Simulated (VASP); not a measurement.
# MgO, quasi-harmonic thermal expansion: which settings are enough?

MgO, Fm-3m (no. 225), 2 atoms in the cell. PBE, quasi-harmonic thermal expansion; PAW potentials Mg, O (PBE set). VASP 6.6.1.

Wanted: linear expansion at 300 K within 6 %; zero point expansion within 0.03 % of volume.

Geometry: relaxed with this functional.

The series start from Plane-wave cutoff (eV): 520; k mesh: 8x8x8; Projectors in real space: False; Supercell: 2x2x2. Each series keeps the choices made before it, and each single choice may use up half of a tolerance. Times cover all steps of a run.

## Plane-wave cutoff (eV)

| Plane-wave cutoff (eV) | Linear expansion at 300 K (10⁻⁶/K) | Zero point expansion (% of volume) | Time (s) |
|---|---|---|---|
| 400 | 12.92 | 1.214 | 149 |
| 520 | 13.13 | 1.235 | 198 |
| 640 (reference) | 12.93 | 1.220 | 258 |

Chosen: 400, the loosest value from which every tighter one stays within half of the tolerance.

## k mesh

| k mesh | Linear expansion at 300 K (10⁻⁶/K) | Zero point expansion (% of volume) | Time (s) |
|---|---|---|---|
| 6x6x6 | 13.06 | 1.222 | 86 |
| 8x8x8 | 12.92 | 1.214 | 149 |
| 12x12x12 (reference) | 13.02 | 1.229 | 243 |

Chosen: 6x6x6.

## Projectors in real space

| Projectors in real space | Linear expansion at 300 K (10⁻⁶/K) | Zero point expansion (% of volume) | Time (s) |
|---|---|---|---|
| False | 13.06 | 1.222 | 86 |
| Auto | 10.04 | 1.026 | 133 |

Chosen: False; no other choice that stays within half of the tolerance saves 30 % of the time.

## Supercell

| Supercell | Linear expansion at 300 K (10⁻⁶/K) | Zero point expansion (% of volume) | Time (s) |
|---|---|---|---|
| 2x2x2 | 13.06 | 1.222 | 86 |
| 3x3x3 (reference) | 12.84 | 1.227 | 911 |

Chosen: 2x2x2.

A joint check of all choices isn't shown.

## The input

INCAR.step1:
```
PREC = Accurate
ENCUT = 600
EDIFF = 1E-7
ISMEAR = 0
SIGMA = 0.02
LREAL = F
LASPH = T
ALGO = Normal
NELM = 120
LWAVE = F
LCHARG = F
GGA = PE
KPAR = 8
ISIF = 2
```

INCAR.step7, as INCAR.step1 but for:
```
- ENCUT = 600
- KPAR = 8
+ ENCUT = 400
+ LPHON_DISPERSION = T
+ PHON_NWRITE = -2
+ KPAR = 2
+ IBRION = 6
+ NFREE = 2
+ POTIM = 0.015
+ NSW = 1
```

KPOINTS.step1:
```
k-points
0
Gamma
  12 12 12
```

KPOINTS.step7:
```
Automatic mesh
0
Gamma
  3 3 3
  0 0 0
```

QPOINTS:
```
q mesh
0
Gamma
  12 12 12
  0 0 0
```

POSCAR.step1:
```
MgO
 1.0000000000000000
    -0.0000000000000000    2.1009650091815830    2.1009650091815830
     2.1009650091815830    0.0000000000000000    2.1009650091815830
     2.1009650091815830    2.1009650091815830    0.0000000000000000
 Mg  O
   1   1
Direct
  0.0000000000000000  0.0000000000000000 -0.0000000000000000
  0.5000000000000000  0.5000000000000000  0.5000000000000000
```

POSCAR.step2:
```
MgO
 1.0000000000000000
    -0.0000000000000000    2.1153065112413993    2.1153065112413993
     2.1153065112413993    0.0000000000000000    2.1153065112413993
     2.1153065112413993    2.1153065112413993    0.0000000000000000
 Mg  O
   1   1
Direct
  0.0000000000000000  0.0000000000000000 -0.0000000000000000
  0.5000000000000000  0.5000000000000000  0.5000000000000000
```

POSCAR.step3:
```
MgO
 1.0000000000000000
    -0.0000000000000000    2.1294561393357663    2.1294561393357663
     2.1294561393357663    0.0000000000000000    2.1294561393357663
     2.1294561393357663    2.1294561393357663    0.0000000000000000
 Mg  O
   1   1
Direct
  0.0000000000000000  0.0000000000000000 -0.0000000000000000
  0.5000000000000000  0.5000000000000000  0.5000000000000000
```

POSCAR.step4:
```
MgO
 1.0000000000000000
    -0.0000000000000000    2.1434201851480128    2.1434201851480128
     2.1434201851480128    0.0000000000000000    2.1434201851480128
     2.1434201851480128    2.1434201851480128    0.0000000000000000
 Mg  O
   1   1
Direct
  0.0000000000000000  0.0000000000000000 -0.0000000000000000
  0.5000000000000000  0.5000000000000000  0.5000000000000000
```

POSCAR.step5:
```
MgO
 1.0000000000000000
    -0.0000000000000000    2.1572046166231700    2.1572046166231700
     2.1572046166231700    0.0000000000000000    2.1572046166231700
     2.1572046166231700    2.1572046166231700    0.0000000000000000
 Mg  O
   1   1
Direct
  0.0000000000000000  0.0000000000000000 -0.0000000000000000
  0.5000000000000000  0.5000000000000000  0.5000000000000000
```

POSCAR.step6:
```
MgO
 1.0000000000000000
    -0.0000000000000000    2.1708151004399401    2.1708151004399401
     2.1708151004399401    0.0000000000000000    2.1708151004399401
     2.1708151004399401    2.1708151004399401    0.0000000000000000
 Mg  O
   1   1
Direct
  0.0000000000000000  0.0000000000000000 -0.0000000000000000
  0.5000000000000000  0.5000000000000000  0.5000000000000000
```

POSCAR.step7:
```
MgO
 1.0000000000000000
     0.0000000000000000    4.2019300183631660    4.2019300183631660
     4.2019300183631660    0.0000000000000000    4.2019300183631660
     4.2019300183631660    4.2019300183631660    0.0000000000000000
 Mg  O
   8   8
Direct
  0.0000000000000000  0.0000000000000000 -0.0000000000000000
  0.0000000000000000  0.0000000000000000  0.4999999999999999
  0.0000000000000000  0.4999999999999999 -0.0000000000000000
 -0.0000000000000001  0.4999999999999998  0.5000000000000000
  0.4999999999999999  0.0000000000000000 -0.0000000000000000
  0.4999999999999998 -0.0000000000000001  0.5000000000000000
  0.4999999999999999  0.4999999999999999 -0.0000000000000000
  0.4999999999999999  0.4999999999999999  0.4999999999999999
  0.2500000000000000  0.2500000000000000  0.2500000000000000
  0.2500000000000000  0.2500000000000000  0.7500000000000000
  0.2500000000000000  0.7500000000000000  0.2500000000000000
  0.2500000000000002  0.7500000000000002  0.7499999999999998
  0.7500000000000000  0.2500000000000000  0.2500000000000000
  0.7500000000000002  0.2500000000000002  0.7499999999999998
  0.7500000000000000  0.7500000000000000  0.2500000000000000
  0.7500000000000000  0.7500000000000000  0.7500000000000000
```

POSCAR.step8:
```
MgO
 1.0000000000000000
     0.0000000000000000    4.2306130224827987    4.2306130224827987
     4.2306130224827987    0.0000000000000000    4.2306130224827987
     4.2306130224827987    4.2306130224827987    0.0000000000000000
 Mg  O
   8   8
Direct
  0.0000000000000000  0.0000000000000000 -0.0000000000000000
  0.0000000000000000  0.0000000000000000  0.4999999999999999
  0.0000000000000000  0.4999999999999999 -0.0000000000000000
  0.0000000000000000  0.5000000000000001  0.4999999999999999
  0.4999999999999999  0.0000000000000000 -0.0000000000000000
  0.5000000000000001  0.0000000000000000  0.4999999999999999
  0.4999999999999999  0.4999999999999999 -0.0000000000000000
  0.4999999999999999  0.4999999999999999  0.4999999999999999
  0.2500000000000000  0.2500000000000000  0.2500000000000000
  0.2500000000000003  0.2500000000000003  0.7499999999999998
  0.2500000000000001  0.7499999999999998  0.2499999999999999
  0.2500000000000004  0.7500000000000003  0.7499999999999996
  0.7499999999999998  0.2500000000000001  0.2499999999999999
  0.7500000000000003  0.2500000000000004  0.7499999999999996
  0.7499999999999998  0.7499999999999998  0.2500000000000002
  0.7500000000000000  0.7500000000000000  0.7499999999999999
```

POSCAR.step9:
```
MgO
 1.0000000000000000
     0.0000000000000000    4.2589122786715325    4.2589122786715325
     4.2589122786715325    0.0000000000000000    4.2589122786715325
     4.2589122786715325    4.2589122786715325    0.0000000000000000
 Mg  O
   8   8
Direct
  0.0000000000000000  0.0000000000000000 -0.0000000000000000
  0.0000000000000000  0.0000000000000000  0.4999999999999999
  0.0000000000000000  0.4999999999999999 -0.0000000000000000
 -0.0000000000000001  0.4999999999999998  0.5000000000000000
  0.4999999999999999  0.0000000000000000 -0.0000000000000000
  0.4999999999999998 -0.0000000000000001  0.5000000000000000
  0.4999999999999999  0.4999999999999999 -0.0000000000000000
  0.4999999999999999  0.4999999999999999  0.4999999999999999
  0.2500000000000000  0.2500000000000000  0.2500000000000000
  0.2500000000000000  0.2500000000000000  0.7500000000000000
  0.2500000000000000  0.7500000000000000  0.2500000000000000
  0.2500000000000002  0.7500000000000002  0.7499999999999998
  0.7500000000000000  0.2500000000000000  0.2500000000000000
  0.7500000000000002  0.2500000000000002  0.7499999999999998
  0.7500000000000000  0.7500000000000000  0.2500000000000000
  0.7500000000000000  0.7500000000000000  0.7500000000000000
```

POSCAR.step10:
```
MgO
 1.0000000000000000
     0.0000000000000000    4.2868403702960256    4.2868403702960256
     4.2868403702960256    0.0000000000000000    4.2868403702960256
     4.2868403702960256    4.2868403702960256    0.0000000000000000
 Mg  O
   8   8
Direct
  0.0000000000000000  0.0000000000000000 -0.0000000000000000
  0.0000000000000000  0.0000000000000000  0.4999999999999999
  0.0000000000000000  0.4999999999999999 -0.0000000000000000
  0.0000000000000000  0.5000000000000001  0.4999999999999999
  0.4999999999999999  0.0000000000000000 -0.0000000000000000
  0.5000000000000001  0.0000000000000000  0.4999999999999999
  0.4999999999999999  0.4999999999999999 -0.0000000000000000
  0.4999999999999999  0.4999999999999999  0.4999999999999999
  0.2500000000000000  0.2500000000000000  0.2500000000000000
  0.2500000000000001  0.2500000000000001  0.7500000000000000
  0.2500000000000002  0.7500000000000002  0.2499999999999999
  0.2500000000000001  0.7500000000000002  0.7500000000000000
  0.7500000000000002  0.2500000000000002  0.2499999999999999
  0.7500000000000002  0.2500000000000002  0.7499999999999999
  0.7500000000000000  0.7500000000000000  0.2500000000000001
  0.7500000000000000  0.7500000000000000  0.7500000000000000
```

POSCAR.step11:
```
MgO
 1.0000000000000000
     0.0000000000000000    4.3144092332463400    4.3144092332463400
     4.3144092332463400    0.0000000000000000    4.3144092332463400
     4.3144092332463400    4.3144092332463400    0.0000000000000000
 Mg  O
   8   8
Direct
  0.0000000000000000  0.0000000000000000 -0.0000000000000000
  0.0000000000000000  0.0000000000000000  0.4999999999999999
  0.0000000000000000  0.4999999999999999 -0.0000000000000000
  0.0000000000000000  0.5000000000000001  0.4999999999999999
  0.4999999999999999  0.0000000000000000 -0.0000000000000000
  0.5000000000000001  0.0000000000000000  0.4999999999999999
  0.4999999999999999  0.4999999999999999 -0.0000000000000000
  0.4999999999999999  0.4999999999999999  0.4999999999999999
  0.2500000000000000  0.2500000000000000  0.2500000000000000
  0.2500000000000001  0.2500000000000001  0.7500000000000000
  0.2500000000000002  0.7500000000000001  0.2499999999999999
  0.2499999999999998  0.7499999999999997  0.7500000000000002
  0.7500000000000001  0.2500000000000002  0.2499999999999999
  0.7499999999999997  0.2499999999999998  0.7500000000000002
  0.7500000000000000  0.7500000000000000  0.2500000000000001
  0.7500000000000000  0.7500000000000000  0.7500000000000000
```

POSCAR.step12:
```
MgO
 1.0000000000000000
     0.0000000000000000    4.3416302008798802    4.3416302008798802
     4.3416302008798802    0.0000000000000000    4.3416302008798802
     4.3416302008798802    4.3416302008798802    0.0000000000000000
 Mg  O
   8   8
Direct
  0.0000000000000000  0.0000000000000000 -0.0000000000000000
  0.0000000000000000  0.0000000000000000  0.4999999999999999
  0.0000000000000000  0.4999999999999999 -0.0000000000000000
  0.0000000000000001  0.5000000000000000  0.4999999999999998
  0.4999999999999999  0.0000000000000000 -0.0000000000000000
  0.5000000000000000  0.0000000000000001  0.4999999999999998
  0.4999999999999999  0.4999999999999999 -0.0000000000000000
  0.4999999999999999  0.4999999999999999  0.4999999999999999
  0.2500000000000000  0.2500000000000000  0.2500000000000000
  0.2500000000000000  0.2500000000000000  0.7500000000000000
  0.2500000000000000  0.7500000000000000  0.2500000000000000
  0.2500000000000000  0.7500000000000000  0.7500000000000000
  0.7500000000000000  0.2500000000000000  0.2500000000000000
  0.7500000000000000  0.2500000000000000  0.7500000000000000
  0.7500000000000000  0.7500000000000000  0.2500000000000000
  0.7500000000000000  0.7500000000000000  0.7500000000000000
```

Commands (each step's output is kept before the next begins):
```
cat potpaw_PBE.64/Mg/POTCAR potpaw_PBE.64/O/POTCAR > POTCAR
cp INCAR.step1 INCAR
cp KPOINTS.step1 KPOINTS
cp POSCAR.step1 POSCAR
mpirun -np 8 vasp_std > vasp.out
rm WAVECAR CHG
cp POSCAR.step2 POSCAR
mpirun -np 8 vasp_std > vasp.out
rm WAVECAR CHG
cp POSCAR.step3 POSCAR
mpirun -np 8 vasp_std > vasp.out
rm WAVECAR CHG
cp POSCAR.step4 POSCAR
mpirun -np 8 vasp_std > vasp.out
rm WAVECAR CHG
cp POSCAR.step5 POSCAR
mpirun -np 8 vasp_std > vasp.out
rm WAVECAR CHG
cp POSCAR.step6 POSCAR
mpirun -np 8 vasp_std > vasp.out
rm WAVECAR CHG
cp INCAR.step7 INCAR
cp KPOINTS.step7 KPOINTS
cp POSCAR.step7 POSCAR
mpirun -np 8 vasp_std > vasp.out
rm WAVECAR CHG
cp POSCAR.step8 POSCAR
mpirun -np 8 vasp_std > vasp.out
rm WAVECAR CHG
cp POSCAR.step9 POSCAR
mpirun -np 8 vasp_std > vasp.out
rm WAVECAR CHG
cp POSCAR.step10 POSCAR
mpirun -np 8 vasp_std > vasp.out
rm WAVECAR CHG
cp POSCAR.step11 POSCAR
mpirun -np 8 vasp_std > vasp.out
rm WAVECAR CHG
cp POSCAR.step12 POSCAR
mpirun -np 8 vasp_std > vasp.out
```

Limits: the static energies keep one cutoff and one mesh throughout; the series move the phonon steps alone; the cell was relaxed beforehand at a higher cutoff and on a dense mesh; whether these settings would do for relaxing it wasn't tried.

The chosen input took VASP 6.6.1 86 s on 8 cores (Intel Xeon 6975P-C (Granite Rapids)), a shared host.

## An input that fails: primitive cell taken as the supercell

It runs to its end, but against the unchanged starting input it is off by 97 % in the linear expansion at 300 K, 0.117 % of volume in the zero point expansion.

Supercell: 2 × 2 × 2 becomes 1 × 1 × 1.

Changes against the starting input:
```
(KPOINTS.step7)
-  4 4 4
+  8 8 8
```
